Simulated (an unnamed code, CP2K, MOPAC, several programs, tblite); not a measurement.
Energy against volume for Cs2AgInCl6 (elpasolite), at fixed shape and fractional coordinates, computed by several methods (PBE and r2SCAN, where shown, with plane waves in the unnamed code); the cell shown is that of r2SCAN. With free coordinates or axes held, a curve is too stiff, and on another method's shape its minimum isn't the method's own volume. Space group Fm-3m (No. 225), cubic; a = 10.518 Å in the conventional setting, 29.09 Å³ an atom. Cs has 12 Cl at 3.72 Å; Ag has 6 Cl at 2.72 Å; In has 6 Cl at 2.54 Å; Cl has 1 In at 2.54 Å and 1 Ag at 2.72 Å and 4 Cs at 3.72 Å. Computed, not measured; no magnetism was allowed, and whether the structure is a known phase isn't checked. Energies count from each curve's lowest point; fits are third-order Birch-Murnaghan.

Space group Fm-3m (No. 225). a = 10.518 Å, b = 10.518 Å, c = 10.518 Å, α = 90.00°, β = 90.00°, γ = 90.00°
```tsv
atom	site	symmetry	x	y	z
Cs	8c	-43m	0.2500	0.7500	0.7500
Ag	4a	m-3m	0.0000	0.0000	0.0000
In	4b	m-3m	0.5000	0.0000	0.0000
Cl	24e	4m.m	0.7413	0.0000	0.0000
```

PBE, on the shape of its own relaxed cell:
```
V (Å³/atom)  E (meV/atom)
     28.491         11.40
     29.400          2.70
     30.309          0.00
     31.219          2.33
     32.128          8.86
```
V₀ = 30.32 Å³ an atom and B₀ = 29 GPa.

PBE/DZVP (CP2K), on the shape of the cell shown:
```csv
V (Å³/atom),E (meV/atom)
25.597,100.23
27.342,35.41
29.088,5.40
30.833,0.00
32.578,12.00
```
V₀ = 30.42 Å³ an atom and B₀ = 30 GPa.

GFN2-xTB (tblite), on the shape of the cell shown, as a cluster of 40 atoms at the zone centre:
```csv
V (Å³/atom),E (meV/atom)
25.597,0.00
27.342,30.15
29.088,72.60
30.833,121.87
32.578,174.81
```
This method gives a far smaller gap than DFT, or none.
The lowest point is an end point, so the minimum isn't bracketed.

PBE/SZV (CP2K), on the shape of the cell shown:

| V (Å³/atom) | E (meV/atom) |
| --- | --- |
| 25.597 | 257.10 |
| 27.342 | 132.91 |
| 29.088 | 57.04 |
| 30.833 | 15.94 |
| 32.578 | 0.00 |

The lowest point is an end point, so the minimum isn't bracketed.

PM7 (MOPAC), on the shape of the cell shown, as a cluster of 40 atoms at the zone centre:
```tsv
V (Å³/atom)	E (meV/atom)
25.597	357.49
27.342	169.03
29.088	64.59
30.833	13.01
32.578	0.00
```
The lowest point is an end point, so the minimum isn't bracketed.

No spin-orbit coupling is included; it can move band edges with weight on the heavy atoms by tenths of an eV.

Wall time of the runs: PBE single point in the unnamed code (5 runs, 10 atoms), 3.9 to 4.9 s each on 2 threads. They ran on Arm Neoverse V2. The hosts were shared with other jobs. The unnamed code was a development build.
